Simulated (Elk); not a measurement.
## Core levels through a slab: Cu (110), 5 layers

The slab, cut from the fcc crystal, was relaxed on PAW files and then solved with all electrons:

```yaml
crystal:
  lattice:
    - [2.56645, 0.00000, 0.00000]
    - [0.00000, 3.62951, 0.00000]
    - [0.00000, 0.00000, 18.13290]
  atoms:
    - { symbol: Cu, position: [0.00000, 0.00000, 0.36315] }
    - { symbol: Cu, position: [0.50000, 0.50000, 0.42738] }
    - { symbol: Cu, position: [0.00000, 0.00000, 0.50000] }
    - { symbol: Cu, position: [0.50000, 0.50000, 0.57262] }
    - { symbol: Cu, position: [0.00000, 0.00000, 0.63685] }
```

Computed with Elk 11.2.3 (with local patches); functional PBE, scalar-relativistic. Settings: a Γ-centred 14×10×1 k mesh, Fermi–Dirac smearing of 0.05 eV, R·Kmax = 7, lmax = 8, sphere radii Cu 2.25 bohr, no spin polarisation. Methods: all-electron APW+lo with Dirac cores.

The cell is 1×1, so reconstructions are forbidden, and in slabs of four or five layers the relaxations can be far larger than at a real surface. Elk's basis wasn't converged run by run.

Kohn–Sham Cu 2p3/2 levels count as depth below the Fermi level.

```json
{"atom": "Cu1", "height (Å)": "0.00", "level (eV)": "907.61", "sphere charge (e)": "27.841"}
{"atom": "Cu2", "height (Å)": "1.16", "level (eV)": "908.10", "sphere charge (e)": "27.909"}
{"atom": "Cu3", "height (Å)": "2.48", "level (eV)": "908.11", "sphere charge (e)": "27.930"}
```

Question: What work function follows from the Coulomb potential in the vacuum?

Answer: 4.51 eV.

Question: With a whole 2p3/2 hole on the outer or on the middle atom of every cell, what is the shift of the outer atom?

Answer: -0.29 eV (total-energy difference; 931.23 against 931.52 eV), where the ground-state levels alone give -0.50 eV. The difference, +0.21 eV, is the final state's part, for a whole layer of holes. The hole is shared by both spins, which puts the absolute values above those of a spin-polarised hole, and the one-sided hole has no dipole correction.

Timing: 4 timed runs behind this (inputs of 2 to 5 atoms) took 16 s to 5.4 min of wall time each, on 2 threads of Arm Neoverse V2. Launch command: `OMP_NUM_THREADS=2 elk`. The hosts were shared with other jobs.
